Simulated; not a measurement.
Hf3S: from a trial structure to a relaxed crystal

All numbers below come from DFT PBE, scalar-relativistic, plane waves, PAW. Cutoff 420 eV, Γ-centred k mesh, Gaussian smearing, no spin polarisation in the final step.

The start puts Hf3S on the anti-AlF3 structure type (R-3c, No. 167), with S in place of Al, Hf in place of F, at a guessed volume.

```xyz
8
Lattice="3.1040 1.7921 5.2236 -3.1040 1.7921 5.2236 0.0000 -3.5842 5.2236" Properties=species:S:1:pos:R:3 pbc="T T T"
Hf   -0.4501   -1.7921    6.5296
Hf    1.7770    0.5063    6.5296
Hf   -1.3270    1.2858    6.5296
Hf    0.4501    1.7921    9.1414
Hf   -1.7770   -0.5063    9.1414
Hf    1.3270   -1.2858    9.1414
S     0.0000    0.0000    7.8355
S     0.0000    0.0000    0.0000
```

Steps on the 3×3×3 mesh (8 atoms). 8 of 8 steps are shown, and the free energy counts from the last. Trial steps that were taken back and renewals of the plane-wave basis can be among the rows.

```csv
step,ΔF (meV/atom),V (Å³/atom),P (GPa),largest force component (eV/Å)
1,947.0,21.79,22.01,2.603
2,488.0,24.00,0.06,1.632
3,255.8,23.34,-3.90,1.196
4,65.5,21.97,-3.52,0.666
5,16.3,20.38,2.71,0.601
6,4.0,21.14,-1.35,0.168
7,-0.1,20.87,-0.08,0.039
8,0.0,20.87,-0.10,0.039
```

A final relaxation ran on a 12×12×12 mesh. The relaxed crystal, R-3c (No. 167):

```cif
data_structure
_symmetry_space_group_name_H-M 'R-3c:H'
_symmetry_Int_Tables_number 167
_cell_length_a 5.8570
_cell_length_b 5.8570
_cell_length_c 16.8548
_cell_angle_alpha 90.000
_cell_angle_beta 90.000
_cell_angle_gamma 120.000
_cell_volume 500.73
loop_
_atom_site_label
_atom_site_type_symbol
_atom_site_symmetry_multiplicity
_atom_site_Wyckoff_symbol
_atom_site_fract_x
_atom_site_fract_y
_atom_site_fract_z
_atom_site_occupancy
Hf1 Hf 18 e 0.64661 0.66667 0.41667 1
S1 S 6 b 0.00000 0.00000 0.50000 1
```

```json
{
  "Volume per atom": "20.86 Å³",
  "Density": "11.29 g/cm³",
  "Energy over the elements": "-0.61 eV/atom",
  "Gap on the 12×12×12 mesh": "0 eV (a metal)"
}
```

The zero of energy is the elements' standard structures at the same level; no fitted shifts are applied.

The final run used a 12×12×12 mesh on its 8-atom cell and 0.10 eV smearing. For metals, differences of a few meV/atom aren't resolved. Spin–orbit coupling is left out.

Symmetry constrained the relaxation, so the result can be a saddle point.

Cost: 4 runs of about 24 core-minutes in all, on Arm Neoverse V2 (shared hosts).